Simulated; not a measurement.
# One structure, 3 elements: V3Sn, Nb3Sn, Ta3Sn

Plane-wave DFT with scalar-relativistic PAW potentials, cutoff 420 eV, Γ-centred meshes chosen by cell and gap, Gaussian smearing with energies taken to zero width. Every cell was relaxed (cell and atoms) in a run of its own, within the symmetry of its start. Functional: PBE.

All members share space group Fm-3m and the same sites; only the element on one set of sites changes (V, Nb, Ta). Members needn't be the stable form of their composition. Energies over the elements, where given, are against the elements' standard states in the same functional (H₂, N₂, O₂ and halogens uncorrected, Hg as a solid). The first member:

Space group Fm-3m (No. 225). a = 6.263 Å, b = 6.263 Å, c = 6.263 Å, α = 90.00°, β = 90.00°, γ = 90.00°
```
atom site symmetry x y z
   V    4b m-3m  0.5000  0.0000  0.0000
   V    8c      -43m  0.2500  0.7500  0.7500
  Sn    4a m-3m  0.0000  0.0000  0.0000
```

Q: How do size, gap and binding change down the group?

A:
| compound | V (Å³/atom) | a (Å) | energy over elements (eV/atom) | largest moment (μB) |
| --- | --- | --- | --- | --- |
| V3Sn | 15.36 | 6.263 | 0.054 | 0.69 |
| Nb3Sn | 18.88 | 6.709 | 0.010 | no spin |
| Ta3Sn | 18.89 | 6.710 | 0.179 | no spin |

Over the series the volume grows at each step down the group; all are metallic on the mesh; none is bound against its elements in this structure, and Nb comes closest. Ta is hardly larger than Nb here (18.89 against 18.88 Å³/atom), as one expects from the lanthanide contraction and relativistic shrinking of 6s.

Spin-orbit coupling is left out, which matters for the bands of heavy elements. Magnetic cells started from one order each; another order can shift an energy by tens of meV per atom.

Timing: 7 timed runs behind this took 4.7 to 51 s of wall time each (median 6.6 s), on one thread of Arm Neoverse V1 or Arm Neoverse V2 (where recorded). Launch command of the longest: `dft run input.yaml --threads 1 --pin off --max-ram 2560MiB --backend cpu --events-out ev --progress --plain --runs-dir out`. Some hosts were shared with other jobs. The program was a development build.
